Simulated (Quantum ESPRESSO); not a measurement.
Runs of Quantum ESPRESSO 7.5 on K3SbI. Symmetry: Pm-3m, No. 221, cubic system. Conventional cell: a = 5.482 Å, b = 5.482 Å, c = 5.482 Å, α = 90.00°, β = 90.00°, γ = 90.00°. Around K (site symmetry 4/mmm) lie 2 Sb at 2.74 Å. Around Sb (site symmetry m-3m) lie 6 K at 2.74 Å. Around I (site symmetry m-3m) lie 12 K at 3.88 Å. The cell was built by a generator and needn't be a form met in nature.

```tsv
task	level	potentials or basis	cutoff (eV)	smearing	dos occupations	gap on the mesh (eV)	pressure (GPa)
single point	optB88-vdW	PseudoDojo 0.4 SR PBEsol stringent	1361	cold 0.136 eV	-	none	(b)
single point	PBE	SSSP 1.3 efficiency PBE	816	fermi-dirac 0.05 eV	-	none	15.0
projected density of states	PBEsol	PseudoDojo 0.4.1 SR PBEsol standard	1088	cold 0.2 eV	tetrahedra_opt	none	(a)
real-space fields	PBE+D3(BJ)	SPMS 1.0 PBE	952	fermi-dirac 0.1 eV	-	none	13.6
real-space fields	BLYP	SG15 PBE 1.2	1020	cold 0.2 eV	-	none	16.5
```

Alike in all rows: no spin polarisation; cell as given; k mesh 5 × 5 × 5.

Fill in the values left out.

(a) 13.2; (b) 14.1.

Caveats: an odd number of electrons without spin polarisation forces a metal; a magnetic or distorted state may lie lower; the potentials were made for another functional, which shifts forces and pressure (some runs); pairwise dispersion overbinds metals, which lowers pressure and volume (some runs); so large a pressure means that the cell lies far from this level's equilibrium, or that cutoff or potentials fall short (some runs).

A k mesh can miss the band edges, and the runs leave out spin-orbit coupling on I, Sb.

A gap of «none» marks a metal or a gap under the smearing width.

The runs don't all hold the same shells in valence.

Cost: 5 timed runs behind this (inputs of 5 atoms) took 30 s to 4.6 min of wall time each (median 50 s), on one thread of AMD EPYC 9R45 (Zen 5). For example: PBE single point, 50 s; optB88-vdW single point, 4.6 min. This isn't a like-for-like benchmark. The hosts were shared with other jobs.
